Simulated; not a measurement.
All numbers below come from an electronic-structure code, DFT PBE, scalar-relativistic, plane waves, PAW, and for the lanthanide a 4f-in-core norm-conserving potential. Settings: cutoff 690 eV, Γ-centred meshes spaced at most about 0.3 Å⁻¹, and about 0.25 Å⁻¹ or finer for metals (2π included), Gaussian smearing. No spin polarisation.

Temperature and zero-point effects are left out.

Task: Which of these relaxed structures of SmSb is the lowest in energy?
A. Space group P6_3/mmc (No. 194), hexagonal, a = 4.442 Å, c = 14.969 Å. Sm has 6 Sb at 3.15–3.20 Å; Sb on a site of symmetry -6m2 has 6 Sm at 3.20 Å; Sb on a site of symmetry -3m is surrounded by 6 Sm at 3.15 Å.
B. Space group P6_3/mmc (No. 194), hexagonal, a = 4.419 Å, c = 7.674 Å. Sm has 6 Sb at 3.19 Å; around Sb lie 6 Sm at 3.19 Å.
C. Space group Cmcm (No. 63), orthorhombic, a = 4.199 Å, b = 11.883 Å, c = 4.772 Å. Sm has 5 Sb at 3.12–3.18 Å, 2 Sb at 3.52 Å and 2 Sm at 3.79 Å; around Sb lie 5 Sm at 3.12–3.18 Å, 2 Sm at 3.52 Å and 2 Sb at 3.60 Å.

Result: A. The next of these, B, lies 52 meV/atom higher. Forms: A P6_3/mmc; B nickel arsenide type, P6_3/mmc; C Cmcm. Counting Sb atoms around Sm (those within 1.25 times the shortest such distance or 1.15 times the sum of covalent radii, 1.27 where that leaves under three; a plus sign parts nearer from farther groups): A has Sm 6; B has Sm 6; C has Sm 5+2. All come from invented guesses. The lowest form computed isn't among them: it has the rock salt type, space group Fm-3m (No. 225), 31.3 Å³/atom, is reached from a cell as deposited in COD and lies 56 meV/atom below the best shown.

These runs have no spin–orbit coupling, which can matter for Sb. Cells relaxed within their symmetry can be saddle points. Some types were kept out of the candidates beforehand, so the set may lack a known form.

The lanthanide is trivalent by construction, without f bands, f moments or other valences.
